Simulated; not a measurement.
A series in temperature on LiCl

Results calculated with an electronic-structure code, not measured. Harmonic vibrational free energy, entropy and heat capacity at constant volume, per atom, from the force constants of a q mesh, imaginary modes left out; plane waves with PAW datasets, Gamma-centred k mesh.

Structure of every row (space group F-43m, No. 216):
```
CELL_PARAMETERS angstrom
0.00000 2.75780 2.75780
2.75780 0.00000 2.75780
2.75780 2.75780 0.00000
ATOMIC_POSITIONS crystal
Li 0.00000 0.00000 0.00000
Cl 0.25000 0.25000 0.25000
```

Settings of every row: functional PBE; dispersion none; spin none; wave cutoff 420 eV; k mesh 8x8x8; occupations fixed; smearing width 0 eV; pressure 0 GPa; phonon method linear response; q mesh 4x4x4.

Limits: phonon interpolation lacks quadrupole term; the cell comes from a prototype or a list of computed structures and needn't be the stable phase.

| row | temperature (K) | phonon heat capacity (kB/atom) | phonon entropy (kB/atom) | phonon free energy (meV/atom) |
| --- | --- | --- | --- | --- |
| 1 | 200 | 2.374 | 2.467 | 21.8 |
| 2 | 300 | 2.684 | 3.498 | -4.1 |
| 3 | 400 | 2.813 | 4.291 | -37.8 |
| 4 | 500 | 2.878 | 4.926 | -77.6 |
| 5 | 600 | 2.914 | 5.454 | -122.4 |
| 6 | 700 | 2.936 | 5.905 | -171.3 |
| 7 | 800 | 2.951 | 6.298 | -224 |
| 8 | 900 | 2.961 | 6.646 | -279.8 |
| 9 | 1000 | ? | ? | ? |

Question: what phonon heat capacity and phonon entropy should row 9 give?

Worked fit of phonon heat capacity. At high temperature a harmonic heat capacity falls short of its limit by a term in 1/T², so take t = (100 K / T)². The shown rows have t = 0.25, 0.11111, 0.0625, 0.04, 0.02778, 0.02041, 0.01562, 0.01235. Least squares give phonon heat capacity = 2.9986 − 3.1098 × t + 2.446 × t² kB/atom; a straight line predicts inner rows, each left out in turn, worse (root mean square 0.014 against 0.00097 kB/atom). The rows lie off it by 0.000, 0.001, -0.001, 0.000, 0.000, 0.000, 0.000, 0.000. The constant, 2.9986 kB/atom, is to be held against the harmonic limit of 3 k_B an atom. The withheld row has t = 0.01, so the fit gives 2.9986 − 3.1098 × (0.01) + 2.446 × (0.01)² = 2.968 kB/atom.

The calculation gave 2.968 kB/atom. The fit meets it to the printed digit. This row lies beyond the range of the fit.

Worked fit of phonon entropy. Entropy rises as the heat capacity times the change of ln T, so take t = ln(T / 300 K). The shown rows have t = -0.4055, 0, 0.2877, 0.5108, 0.6931, 0.8473, 0.9808, 1.0986. Least squares give phonon entropy = 3.5125 + 2.66741 × t + 0.17572 × t² kB/atom; a straight line predicts inner rows, each left out in turn, worse (root mean square 0.037 against 0.011 kB/atom). The rows lie off it by 0.007, -0.014, -0.003, 0.005, 0.008, 0.006, 0.000, -0.009 (root mean square 0.0076 kB/atom), a smooth pattern that one more power would take up: the form is only approximate. The slope at t = 0, 2.67 kB/atom, estimates the heat capacity at 300 K. The withheld row has t = 1.204, so the fit gives 3.5125 + 2.66741 × (1.204) + 0.17572 × (1.204)² = 6.979 kB/atom.

The calculation gave 6.959 kB/atom. The fit lies 0.020 kB/atom (0.45 % of the column's range) above it; its largest miss of a shown row is 0.014 kB/atom. This row lies beyond the range of the fit.

The other values of row 9: phonon free energy -338.4 meV/atom.

Time and hardware: the PBE phonon run behind this needed 3.1 min of wall time on one thread of Arm Neoverse V1, with a peak memory of 0.68 GiB. Command: `dft run input.yaml --threads 1 --pin off --max-ram 2048MiB --backend cpu --events-out ev --progress --plain --runs-dir out`. The host was shared with other jobs. The program was a development build.
